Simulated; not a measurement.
**ZrN, relaxed from a wurtzite start to space group P6_3/mmc (read at 0.02 Å): a workflow**

Computed with an electronic-structure code (plane waves, PAW, 420 eV cutoff): PBE, scalar-relativistic, no spin polarisation, Γ-centred 12×12×6 mesh, 0.05 eV Gaussian smearing; PAW files: the program's generated set soft_2.

The start was a prototype's sites filled with these elements. The Crystallography Open Database lists the compound in space group Fm-3m (rock salt), so this is a trial structure.

Starting cell:

```
CELL_PARAMETERS angstrom
3.49642 0.00000 0.00000
-1.74821 3.02799 0.00000
0.00000 0.00000 5.72633
ATOMIC_POSITIONS crystal
Zr 0.66667 0.33333 0.00000
Zr 0.33333 0.66667 0.50000
N 0.66667 0.33333 0.62520
N 0.33333 0.66667 0.12520
```

The runs in order:

```
run  level   k-mesh                    kind  V (Å³/atom)  P (GPa)  E − E(final) (meV/atom)  gap on the mesh (eV)
  1    PBE  12×12×6  cell and atoms relaxed        14.21      0.0                      0.0                 metal
```

The final structure (symmetry read at 0.01 Å). Symmetry: P6_3/mmc, No. 194, hexagonal system. The conventional cell has a = 3.778 Å, b = 3.778 Å, c = 4.597 Å, α = 90.00°, β = 90.00°, γ = 120.00°. Zr (site symmetry -6m2) is surrounded by 5 N at 2.18 to 2.30 Å. N (site symmetry -6m2) has 5 Zr at 2.18 to 2.30 Å as nearest neighbours. (Neighbours are counted to 15 % beyond the shortest distance.)

At the final geometry the gap, band path included, is zero (metallic). The equation of state gives B0 = 200 GPa and B0′ = 4.3. Against the elements' standard states, run alike and uncorrected, the formation energy is -1.57 eV/atom. The runs in the table took roughly 2 core-minutes.

**Why it comes out so.**

A formal count (Zr⁴⁺, N³⁻) leaves 1 electron a formula unit beyond the anions' closed shells. It goes into the bands above the anion p states, which fits the metal found.

Hardware used for the timed run behind this: 2 threads of Arm Neoverse V2. The host was shared with other jobs. The program was a development build.
